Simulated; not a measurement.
**Computed properties of SrClBr (Janus 1T monolayer)**

All numbers come from a PAW code. All values are calculated for a non-magnetic cell, which may be hypothetical.

SrClBr as a Janus 1T monolayer, relaxed with r2SCAN. In-plane lattice: a = 4.494 Å, b = 4.494 Å, γ = 120.0°; thickness between the outer nuclei 2.96 Å. Around Sr lie 3 Cl at 2.93 Å and 3 Br at 3.05 Å; around Cl lie 3 Sr at 2.93 Å; around Br lie 3 Sr at 3.05 Å.

```xyz
3
Lattice="4.4938 0.0000 0.0000 -2.2469 3.8917 0.0000 0.0000 0.0000 30.8879" Properties=species:S:1:pos:R:3 pbc="T T F"
Sr    0.0000    0.0000    9.0853
Cl    0.0000    2.5945   10.4377
Br    2.2469    1.2972    7.4770
```
Periodic in the plane only; c spans the vacuum.

Relaxed lattice by functional, symmetry kept:

| functional | k mesh | a (Å) | thickness (Å) |
| --- | --- | --- | --- |
| PBE | 6×6×1 | 4.521 | 2.97 |
| r2SCAN | 6×6×1 | 4.494 | 2.96 |
| PBEsol | 6×6×1 | 4.442 | 2.93 |
| LDA | 6×6×1 | 4.366 | 2.92 |
| HSE06 | 6×6×1 | 4.512 | 2.93 |

Gaps on the r2SCAN cell, each the least over its mesh and the special points:
```
    level  k mesh  gap (eV)      kind                   edges  least direct gap (eV)       rough cost
      LDA   6×6×1      5.07  indirect  (-0.135, 0.260, 0) → Γ                   5.07   6 core-seconds
      PBE   6×6×1      5.36  indirect          K–Γ (0.60) → Γ                   5.36  11 core-seconds
  PBE+SOC   6×6×1      5.21    direct                       Γ                   5.21  40 core-seconds
   r2SCAN   6×6×1      6.13  indirect  (-0.135, 0.260, 0) → Γ                   6.13  21 core-seconds
    HSE06   6×6×1      6.55    direct                       Γ                   6.55   6 core-minutes
HSE06+SOC   6×6×1      6.39    direct                       Γ                   6.39  23 core-minutes
     PBE0   6×6×1      7.27    direct                       Γ                   7.27   5 core-minutes
  r2SCAN0   6×6×1      7.71    direct                       Γ                   7.71   8 core-minutes
```
PBE: smearing of 0.02 eV; the others have fixed occupations.
Wave cutoffs: 420 eV, 500 eV (r2SCAN, r2SCAN0).
Points off the special ones are mesh points or PBE's searched band edges, reused at the other levels. Set aside, since their points miss a band edge that the other levels read or their mesh is too coarse: Hartree-Fock.
Costs come from shared machines and give only the order; PBE's includes the band path. The runs had 4 threads of Intel(R) Xeon(R) 6975P-C (Granite Rapids), on a shared host.

HSE06 gives a direct gap of 6.55 eV at Γ. Spin-orbit coupling changes the PBE gap by -0.14 eV, to 5.21 eV. Spin-orbit coupling changes the HSE06 gap by -0.16 eV, to 6.39 eV.

r2SCAN covers 65 % of the step from PBE to HSE06. For gaps to 0.1 eV, spin-orbit coupling (up to 0.16 eV here) has to be included. Direct and least gap lie within 0.04 eV at some levels, so the kind of gap isn't settled.

Only the levels marked +SOC include spin-orbit coupling.

Coordinates of k points refer to the reciprocal vectors of the primitive cell of the runs.

The meshes of the hybrids are coarse, so their gaps aren't converged to the digits shown.
